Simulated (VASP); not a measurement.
Write the native input for VASP 6.6.1 that does the following.

| Item | Value |
| --- | --- |
| Task | single point |
| Functional | PBE |
| Potentials or basis | VASP PAW PBE potentials, release 64 (Ir, Se) |
| Cutoff | 520 eV |
| k mesh | 6 × 6 × 6 |
| Occupations | gaussian, width 0.1 eV |
| Spin | collinear spin, typed start |
| Starting moments | [1.0, 0.0, 0.0] μB |
| Dipole correction | no |
| Further INCAR settings | ALGO = Fast; EDIFF = 1e-06; NBANDS = 22 |

The structure of IrSe2 lies in POSCAR:

```
IrSe2
1.0
    5.0413615100      0.0000000000      0.0000000000
   -2.5206807500      4.3659471400      0.0000000000
    0.0000000000      0.0000000000      2.9571351200
Ir Se
1 2
Direct
    0.0000000000      0.0000000000      0.0000000000
    0.6666666700      0.3333333300      0.5000000000
    0.3333333300      0.6666666700      0.5000000000
```

The cell was built by a generator and needn't be a form met in nature.

The cell isn't the ideal one: species swapped into the NbAu2 type (P6/mmm, No. 191).

One way to write it, as run:

INCAR

```
ALGO = Fast
EDIFF = 1E-6
ENCUT = 520
GGA = PE
ISIF = 2
ISMEAR = 0
ISPIN = 2
LASPH = True
LCHARG = False
LMAXMIX = 4
LORBIT = 11
LREAL = False
LWAVE = False
MAGMOM = 1 0 0
NBANDS = 22
NELM = 150
PREC = Accurate
SIGMA = 0.1
```

KPOINTS

```
k-points
0
Gamma
  6 6 6
```

Potentials or basis: VASP PAW PBE potentials, release 64 (Ir, Se).

Run with:

```bash
$ cat potpaw_PBE.64/Ir/POTCAR potpaw_PBE.64/Se/POTCAR > POTCAR
$ mpirun -np 1 vasp_std > vasp.out
```

Results of the run:

| Property | Result |
| --- | --- |
| Pressure | -13.9 GPa |
| Band gap on the k mesh | none (metal or under the smearing width) |
| Net moment | 0.35 μB per cell |
| Site moments | Ir +0.40; Se -0.02 μB |
| Valence electrons inside the program's atomic spheres | Ir 7.61; Se 3.57 |

Wall time 62 s on 1 thread of Intel(R) Xeon(R) Platinum 8559C (Emerald Rapids), on a shared host, peak memory 0.25 GiB.
